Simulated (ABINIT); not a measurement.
# TePt (F-43m) in ABINIT: reference runs, part 2 of 2

ABINIT 10.8.3 (patched build).

**4. Single point, PBE (atoms moved at random, drawn with an rms of 0.05 Å)**

File run.abi:

```
# Pseudopotentials
pp_dirpath "./"
pseudos "Pt.GGA_PBE-JTH.xml, Te.GGA_PBE-JTH.xml"

# Structure
acell 3*1.0
rprim
     0.0000000000     6.1322416823     6.1322416823
     6.1322416823     0.0000000000     6.1322416823
     6.1322416823     6.1322416823     0.0000000000
ntypat 2
znucl 78 52
natom 2
typat 1 2
xred
     0.0022910000    -0.0002910000     0.0013570000
     0.2432030000     0.2425970000     0.2648540000
chkprim 0
chksymtnons 0
tolsym 1.0e-6

# Plane-wave basis
ecut 16.0
pawecutdg 32.0
pawxcdev 0

# k points
kptopt 1
ngkpt 7 7 7
nshiftk 1
shiftk 0.0 0.0 0.0

# Exchange and correlation
ixc 11

# Bands and occupations
nband 12
occopt 3
tsmear 0.00183747

# SCF cycle
nstep 100
tolvrs 1.0e-9

# Output
iomode 3
prtwf 0
prteig 0
prtebands 0
prtden 1
prtvha 1
prtvclmb 1
prtpot 1
```

Potentials or basis: JTH PAW PBE v2.0.

On the command line:

```sh
$ abinit run.abi > log 2>&1
```

run.abo:

```text
.Version 10.8.3 of ABINIT
 Symmetries : space group P1 (#  1); Bravais aP (primitive triclinic)
================================================================================
 Values of the parameters that define the memory need of the present run
     intxc =       0    ionmov =       0      iscf =      17    lmnmax =      18
     lnmax =       6     mgfft =      32  mpssoang =       3    mqgrid =    3001
     natom =       2  nloc_mem =       2    nspden =       1   nspinor =       1
    nsppol =       1      nsym =       1    n1xccc =       1    ntypat =       2
    occopt =       3   xclevel =       2
       mpw =        1420          nfft =       32768          nkpt =         172
 PAW method is used; the additional fine FFT grid is defined by:
   mgfftf=        48    nfftf =    110592
================================================================================
================================================================================

--------------------------------------------------------------------------------
------------- Echo of variables that govern the present computation ------------
--------------------------------------------------------------------------------
 -outvars: echo values of preprocessed input variables --------
            acell      1.0000000000E+00  1.0000000000E+00  1.0000000000E+00 Bohr
              amu      1.95080000E+02  1.27600000E+02
          chkprim           0
      chksymtnons           0
             ecut      1.60000000E+01 Hartree
                       outvar_i_n : Printing only first  50 k-points.
              ixc          11
                       outvar_i_n : Printing only first  50 k-points.
         kptrlatt        7    0    0      0    7    0      0    0    7
          kptrlen      6.07060955E+01
            natom           2
            nband          12
            ngfft          32      32      32
          ngfftdg          48      48      48
             nkpt         172
            nstep         100
             nsym           1
           ntypat           2
                       prtocc : prtvol=0, do not print more k-points.
           occopt           3
        pawecutdg      3.20000000E+01 Hartree
         pawxcdev           0
        prtebands           0
           prteig           0
           prtpot           1
         prtvclmb           1
           prtvha           1
            prtwf           0
[... 167 lines left out ...]
 Fermi (or HOMO) energy (hartree) =  -0.11797   Average Vxc (hartree)=  -0.31385
 Eigenvalues (hartree) for nkpt= 172  k points:
 kpt#   1, nband= 12, wtk=  0.00292, kpt=  0.0000  0.0000  0.0000 (reduced coord)
  -0.54671   -0.25826   -0.25468   -0.25226   -0.19231   -0.19212   -0.08559   -0.05605
  -0.05418   -0.05225    0.08759    0.08853
      occupation numbers for kpt#   1
   2.00000    2.00000    2.00000    2.00000    2.00000    2.00000    0.00000    0.00000
   0.00000    0.00000    0.00000    0.00000
 prteigrs : prtvol=0 or 1, do not print more k-points.

--- !EnergyTerms
iteration_state     : {dtset: 1, }
comment             : Components of total free energy in Hartree
kinetic             :  1.02598221249293E+01
hartree             :  8.04446230098106E+00
xc                  : -6.77179631719558E+00
Ewald energy        : -2.93404280015452E+01
psp_core            :  4.92827933389037E+00
local_psp           : -2.38624221923170E+01
PAW spherical_terms :  1.41497487706665E+00
internal            : -3.53271078741904E+01
'-kT*entropy'       : -6.32311654136883E-04
total_energy        : -3.53277401858446E+01
total_energy_eV     : -9.61316783394681E+02
...

--- !EnergyTermsDC
iteration_state     : {dtset: 1, }
comment             : '"Double-counting" decomposition of free energy'
band_energy         : -3.96629852592377E+00
Ewald energy        : -2.93404280015452E+01
psp_core            :  4.92827933389037E+00
xc_dc               : -8.69150289712206E+00
PAW spherical_terms :  1.74285646156208E+00
internal            : -3.53270936291386E+01
'-kT*entropy'       : -6.32311654136883E-04
total_energy_dc     : -3.53277259407927E+01
total_energy_dc_eV  : -9.61316395767074E+02
...

--- !EnergyTermsWithPAWCore
iteration_state     : {dtset: 1, }
comment             : 'Components of total free energy, including PAW core contributions'
Total energy        : -2.52083211587809E+04
Total energy DC     : -2.52083211445358E+04
Total energy (eV)   : -6.85953363664321E+05
Total energy DC (eV): -6.85953363276694E+05
...

 Cartesian components of stress tensor (hartree/bohr^3)
  sigma(1 1)=  3.35567231E-04  sigma(3 2)=  1.87829979E-06
  sigma(2 2)=  3.35516594E-04  sigma(3 1)=  1.84163181E-06
  sigma(3 3)=  3.36066000E-04  sigma(2 1)= -2.97403599E-06

-Cartesian components of stress tensor (GPa)         [Pressure= -9.8771E+00 GPa]
- sigma(1 1)=  9.87272878E+00  sigma(3 2)=  5.52614878E-02
- sigma(2 2)=  9.87123899E+00  sigma(3 1)=  5.41826784E-02
- sigma(3 3)=  9.88740307E+00  sigma(2 1)= -8.74991597E-02

== END DATASET(S) ==============================================================
================================================================================

 -outvars: echo values of variables after computation  --------
            acell      1.0000000000E+00  1.0000000000E+00  1.0000000000E+00 Bohr
           etotal     -3.5327725941E+01
            fcart      1.2225054407E-03  9.4971221433E-04 -2.7696387958E-03
                      -1.2225054407E-03 -9.4971221433E-04  2.7696387958E-03
            rprim      0.0000000000E+00  6.1322416823E+00  6.1322416823E+00
                       6.1322416823E+00  0.0000000000E+00  6.1322416823E+00
                       6.1322416823E+00  6.1322416823E+00  0.0000000000E+00
           strten      3.3556723075E-04  3.3551659363E-04  3.3606599965E-04
                       1.8782997921E-06  1.8416318064E-06 -2.9740359885E-06
           xangst      3.4592153560E-03  1.1837915214E-02  6.4900850956E-03
                       1.6467000859E+00  1.6486665817E+00  1.5764416697E+00
             xred      2.2910000000E-03 -2.9100000000E-04  1.3570000000E-03
                       2.4320300000E-01  2.4259700000E-01  2.6485400000E-01
 Calculation completed.
```

Run time: 2 min. Hardware: 1 thread of Arm Neoverse V1, shared host; peak memory 0.22 GiB.

What came out:

- Free energy: -961.3164 eV
- Pressure: -9.9 GPa
- Largest force: 0.163 eV/Å
- Band gap on the k mesh: none (metal or under the smearing width)
- Valence electrons inside the program's atomic spheres: Pt 8.39; Te 2.98

Forces on the atoms (eV/Å):
```
Pt   0.063  0.049 -0.142
Te  -0.063 -0.049  0.142
```

Stress tensor (GPa, compression positive):
```
-9.87  0.09 -0.05
 0.09 -9.87 -0.06
-0.05 -0.06 -9.89
```
